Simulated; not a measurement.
All numbers below come from DFT PBE, scalar-relativistic, plane waves, PAW. Settings: cutoff 420 eV, Γ-centred meshes spaced at most about 0.3 Å⁻¹, and about 0.25 Å⁻¹ or finer for metals (2π included), Gaussian smearing. No spin polarisation.

These are static total energies at zero pressure.

Two forms of GaSn4S3 were relaxed alike.

A. Space group Pm (No. 6), monoclinic, a = 4.322 Å, b = 3.945 Å, c = 11.944 Å, β = 100.5°. Ga has 6 Sn at 2.90–3.03 Å; Sn on its first site is surrounded by 2 S at 2.70 Å, 1 Ga at 2.90 Å and 2 S at 3.22 Å; around Sn on its second site lie 3 S at 2.62–2.70 Å, 1 Ga at 3.03 Å and 2 S at 3.20 Å; Sn on its third site is surrounded by 1 S at 2.65 Å, 4 Ga at 2.90–2.96 Å and 1 S at 3.12 Å; S on its first site has 3 Sn at 2.62–2.75 Å and 2 Sn at 3.17 Å; 3 more sites not described.

B. Space group P4/nmm (No. 129), tetragonal, a = 4.110 Å, c = 24.279 Å. Ga has 6 Sn at 2.88–3.06 Å; around Sn on its first site lie 1 S at 2.64 Å and 4 S at 2.91 Å; Sn on its second site has 1 S at 2.66 Å, 4 S at 2.91 Å and 1 Ga at 3.06 Å; Sn on its third site has 5 Ga at 2.88–2.91 Å and 1 S at 3.22 Å; S on its first site is surrounded by 1 Sn at 2.66 Å and 4 Sn at 2.91 Å; 3 more sites not described.

Question: Which would you expect to be lower, and how large is the difference?

Answer: B is lower, by 22 meV/atom. A has space group Pm (No. 6), 25.0 Å³/atom and no gap on its mesh; B has space group P4/nmm (No. 129), 25.6 Å³/atom and no gap. Counting S atoms around Ga and Sn (those within 1.25 times the shortest such distance or 1.15 times the sum of covalent radii; a plus sign parts nearer from farther groups; the shortest distance is added where it is long for a bond; a slash parts the counts of unlike sites), A has Ga 4+4 from 3.8 Å, Sn 1+1/2+2/3+2 and B has Ga 4 from 4.4 Å, Sn 1 from 3.2 Å/1+4. Origin: A, invented, then shaken at random and relaxed again; B, invented. The lowest form computed isn't among them: it has space group Pm-3m (No. 221), 24.3 Å³/atom and lies 13 meV/atom below the best shown.

For metals, differences of a few meV/atom aren't resolved. No dispersion correction is applied, so the spacing and binding between layers, chains or molecules are poorly described (P4/nmm), and this can change margins and order among such cells. In Pm an odd number of electrons in the primitive cell allows no gap without spin; a larger cell or a magnetic state could open one. Cells relaxed within their symmetry can be saddle points. Some candidate types were left out of the draw beforehand, so a known form may be missing.
